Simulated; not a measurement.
## Rb4Sn2Au7, a strained cell with displaced atoms

```yaml
crystal:
  lattice:
    - [6.90373, -0.03593, 0.06717]
    - [-3.48299, 5.92710, 0.01489]
    - [-3.36647, 2.06749, 9.69665]
  atoms:
    - { symbol: Sn, position: [0.43532, 0.54146, 0.33157] }
    - { symbol: Sn, position: [0.61033, 0.49332, 0.63292] }
    - { symbol: Rb, position: [0.80360, 0.16373, 0.44810] }
    - { symbol: Rb, position: [0.14916, 0.78916, 0.56186] }
    - { symbol: Au, position: [0.95389, 0.98891, 0.02902] }
    - { symbol: Au, position: [0.76641, 0.14575, 0.79597] }
    - { symbol: Au, position: [0.74765, 0.77563, 0.75226] }
    - { symbol: Au, position: [0.22549, 0.22548, 0.75030] }
    - { symbol: Au, position: [0.19194, 0.79739, 0.23700] }
    - { symbol: Au, position: [0.84999, 0.76888, 0.24079] }
    - { symbol: Au, position: [0.23572, 0.19707, 0.24613] }
    - { symbol: Rb, position: [0.70378, 0.32185, 0.05443] }
    - { symbol: Rb, position: [0.27666, 0.64293, 0.94214] }
```

The numbers come from plane-wave PAW DFT: PBE, no spin polarisation, 420 eV, 3×3×2 (shifted by 0, 0.5, 0.5 steps) k points, fermi-dirac occupations (width 0.1 eV). Nothing was relaxed.

Question: Where is the largest force?

Answer: The largest is on Au10: 11.04 eV/Å, components (-9.31, -3.10, 5.07). It makes 150° with the line to a nearest neighbour, Au9 at 2.28 Å, pointing away from it.

Question: Which element gives electrons and which takes them?

Answer: Bader charges in e: Rb +0.76, Sn +0.32, Au -0.62 to -0.30. In the mean Rb gives up most and Au takes most.

Question: What does the stress say?

Answer: The pressure is 7.9 GPa (compression positive), so with the atoms held at these fractions the cell would first expand; the forces are large, so a full relaxation may end otherwise. The principal stresses 6.1, 7.6, 10.1 GPa differ, so its shape would change too.

Question: What is the formation energy?

Answer: -0.01 eV an atom against the elements' usual phases (free molecules for gases, crystals otherwise, with no correction for O₂ or N₂), too near zero to call. Relaxing would lower it.

Question: What do density and ELF say about some of the short contacts?

Answer: Au–Au at 2.28 Å: least valence density 0.94 e/Å³ and ELF 0.28 there. Sn–Au at 2.29 Å: least valence density 0.81 e/Å³ and ELF 0.34 there. Rb–Au at 3.35 Å: least valence density 0.10 e/Å³ and ELF 0.06 there. These are pseudo-fields; inside the PAW spheres they differ from the all-electron ones.

Question: Metal or insulator?

Answer: It is a metal, with about 3 states/eV a cell as the mean within 0.25 eV of the Fermi level, mostly Sn p (23 %), Rb s (22 %) and Au s (19 %).

Origin: a strained cell with displaced atoms, so it need not be a known compound. Caveats: the k mesh is coarse if the cell is a metal; atoms or cell far from equilibrium.

Cost: the run behind this (13 atoms in its input) took 1.9 min (wall time) on 2 threads (processor not recorded). The program was a development build.
